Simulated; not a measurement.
The elements of this relaxed trial crystal are hidden behind letters.

```
lattice vectors (Å)
  -2.5676    2.5676    5.1348
   2.5676   -2.5676    5.1348
   2.5676    2.5676   -5.1348
fractional positions
X 0.0000 0.0000 0.0000
Z 0.7500 0.2500 0.5000
Z 0.5000 0.5000 0.0000
Z 0.2500 0.7500 0.5000
Q 0.3739 0.3739 0.4985
Q 0.1246 0.6261 0.0000
Q 0.8754 0.8754 0.5015
Q 0.6261 0.1246 0.0000
Q 0.6261 0.6261 0.5015
Q 0.3739 0.8754 0.0000
Q 0.1246 0.1246 0.4985
Q 0.8754 0.3739 0.0000
```

These are results of DFT PBE, scalar-relativistic, plane waves, PAW, not measurements. The final run on the 12-atom cell used 420 eV, a Γ-centred 8×8×8 mesh, 0.02 eV smearing and no spin polarisation.

```
Space group                               : I4/mmm (No. 139)
Conventional cell                         : a = 5.135 Å, c = 10.270 Å
Volume per atom                           : 11.28 Å³
Density                                   : 8.13 g/cm³
Formation energy                          : −1.840 eV/atom
Gap on the 8×8×8 mesh of the 12-atom cell : 0.75 eV
```

Energies are uncorrected and count from the elements' standard states at the same level.

Q: X is a d-block element of period 6, Z is a p-block element of period 5 and Q is a p-block element of period 2. Which elements are they?

A: X = Hf, Z = Sn, Q = O, so the formula is HfSn3O8. Density times volume gives a mean mass of 8.13 × 11.28/1.6605 = 55.2 u per atom, and this set has 55.2 u. Hf is surrounded by 8 O at 2.22 Å; Sn on a site of symmetry -4m2 has 8 O at 2.23 Å; around O lie 1 Hf at 2.22 Å, 3 Sn at 2.23 Å and 6 O at 2.56–2.58 Å; 1 more site not described. Other sets within the hints have nearly the same mass, so mass alone doesn't settle it; this one was computed.

These runs have no spin–orbit coupling, which can matter for Hf. Kohn–Sham gaps at this level usually fall short of measured ones. A structure relaxed within its symmetry needn't be a true minimum. Another cell of HfSn3O8 relaxed alike, in Cm, lies 185 meV/atom lower, so this cell isn't the stable form at this level.

Wall time of the runs with 12 atoms in the input, where recorded: PBE single point, 20 s; PBE cell relaxation (4 runs), 71 s to 13 min each. They ran on one thread of Intel Xeon at 2.5 GHz (Skylake/Cascade Lake). Launch command: `dft run input.yaml --threads 1 --pin off --max-ram 2560MiB --backend cpu --events-out ev --progress --plain --runs-dir out`. This isn't a like-for-like benchmark. The hosts were shared with other jobs. The program was a development build.
